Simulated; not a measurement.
## YAl2: from a trial structure to a relaxed crystal

These are results of DFT PBE, scalar-relativistic, plane waves, PAW, not measurements. Cutoff 420 eV, Γ-centred k mesh, Gaussian smearing, no spin polarisation in the final step.

YAl2 was placed on the sites of a reported Ti2Pd cell (I4/mmm, No. 139), with Y in place of Pd, Al in place of Ti, at a guessed volume.

```yaml
crystal:
  lattice:
    - [-1.69441, 1.69441, 5.51313]
    - [1.69441, -1.69441, 5.51313]
    - [1.69441, 1.69441, -5.51313]
  atoms:
    - { symbol: Y, position: [0.00000, 0.00000, 0.00000] }
    - { symbol: Al, position: [0.34000, 0.34000, 0.00000] }
    - { symbol: Al, position: [0.66000, 0.66000, 0.00000] }
```

Cell and atoms relax at zero pressure; the relaxation can't lower the symmetry of the start. After a coarse first stage the cell is made exact in the group found at 0.06 Å.

Formation energies are uncorrected and refer to the elements' standard structures at the same level.

**Question.** What does it relax into?

**Answer.** It keeps I4/mmm (No. 139). The result has the MoSi2 (C11b) structure. Conventional cell: a = 3.374 Å, c = 11.179 Å. Y has 8 Al at 3.18 Å, 4 Y at 3.37 Å and 2 Al at 3.49 Å; Al is coordinated by 4 Al at 2.76 Å, 4 Y at 3.18 Å, 4 Al at 3.37 Å and 1 Y at 3.49 Å.

```cif
data_structure
_symmetry_space_group_name_H-M 'I4/mmm'
_symmetry_Int_Tables_number 139
_cell_length_a 3.3741
_cell_length_b 3.3741
_cell_length_c 11.1790
_cell_angle_alpha 90.000
_cell_angle_beta 90.000
_cell_angle_gamma 90.000
_cell_volume 127.27
loop_
_atom_site_label
_atom_site_type_symbol
_atom_site_symmetry_multiplicity
_atom_site_Wyckoff_symbol
_atom_site_fract_x
_atom_site_fract_y
_atom_site_fract_z
_atom_site_occupancy
Y1 Y 2 a 0.00000 0.00000 0.00000 1
Al1 Al 4 e 0.00000 0.00000 0.31205 1
```

**Question.** What are its volume, energy, density and gap?

**Answer.** The volume per atom is 21.21 Å³. The density is 3.73 g/cm³, the energy over the elements is -0.26 eV/atom and the gap on the 20×20×20 mesh is 0 eV (a metal).

The final run used a 20×20×20 mesh on its 3-atom cell and 0.10 eV smearing. The k mesh leaves about 4 meV/atom of noise in metals. Symmetry constrained the relaxation, so the result can be a saddle point.

Cost: 3 runs of about 3.9 core-minutes in all, on Arm Neoverse V1 (shared hosts).